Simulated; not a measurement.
**Orderings of BeZn2Te3 on the zinc blende lattice**

Method: DFT PBE, scalar-relativistic, plane waves, PAW. All cells share a 420 eV cutoff and Γ-centred k meshes spaced about 0.3 Å⁻¹ or finer (0.25 for metals, 2π included). No spin polarisation.

All energies are static (0 K, no zero-point motion). Each row is a relaxed arrangement of Be and Zn on shared sites of the zinc blende type. The column n gives the unlike atoms among the 12 nearest shared sites, averaged over those sites; energies count from the lowest row.

```csv
row,space group,source,atoms,n (of 12),V (Å³/atom),gap on mesh (eV),ΔE (meV/atom)
1,P3m1 (No. 156),invented,6,4.00,27.21,1.61,19.3
2,I-4m2 (No. 119),invented,6,5.33,27.14,1.68,?
3,Imm2 (No. 44),invented,6,6.67,27.06,1.72,0.0
```

The cell of row 2:

```yaml
crystal:
  lattice:
    - [-2.11793, 2.11793, 9.07459]
    - [2.11793, -2.11793, 9.07459]
    - [2.11793, 2.11793, -9.07459]
  atoms:
    - { symbol: Be, position: [0.00000, 0.00000, 0.00000] }
    - { symbol: Zn, position: [0.66221, 0.66221, 0.00000] }
    - { symbol: Zn, position: [0.33779, 0.33779, 0.00000] }
    - { symbol: Te, position: [0.25000, 0.75000, 0.50000] }
    - { symbol: Te, position: [0.57368, 0.07368, 0.50000] }
    - { symbol: Te, position: [0.92632, 0.42632, 0.50000] }
```

Q: Take rows 1 and 3 to fix a model with nearest pairs alone, and estimate the missing value.

A: The slope is (0.0 − 19.3)/(6.67 − 4.00) = -7.23 meV/atom for each unlike neighbour. At n = 5.33 that gives 19.3 + (-7.23) × (5.33 − 4.00) = 9.7 meV/atom. The computed value is 8.5 meV/atom, so the model is off by +1.2. For this one row the model comes near; strain from unlike sizes and farther pairs are left out.

Spin–orbit coupling, which can matter for Te, is left out. Kohn–Sham gaps at this level usually fall short of measured ones. The missing spin–orbit coupling can work the other way here. The lowest form computed is outside the table: Cmc2_1, 1 meV/atom below the lowest row. Only small cells were tried; in real samples the shared sites are often disordered. Some structure types and database cells were kept out of the candidates from the start, so a known form may be missing.

Cost: 8 of the runs behind this (PBE cell relaxation; inputs of 6 to 12 atoms) took 65 s to 7.7 min of wall time each (median 2.9 min), on one thread of Intel Xeon at 2.5 GHz (Skylake/Cascade Lake). Launch command: `dft run input.yaml --threads 1 --pin off --max-ram 2560MiB --backend cpu --events-out ev --progress --plain --runs-dir out`. The hosts were shared, and the program was a development build.
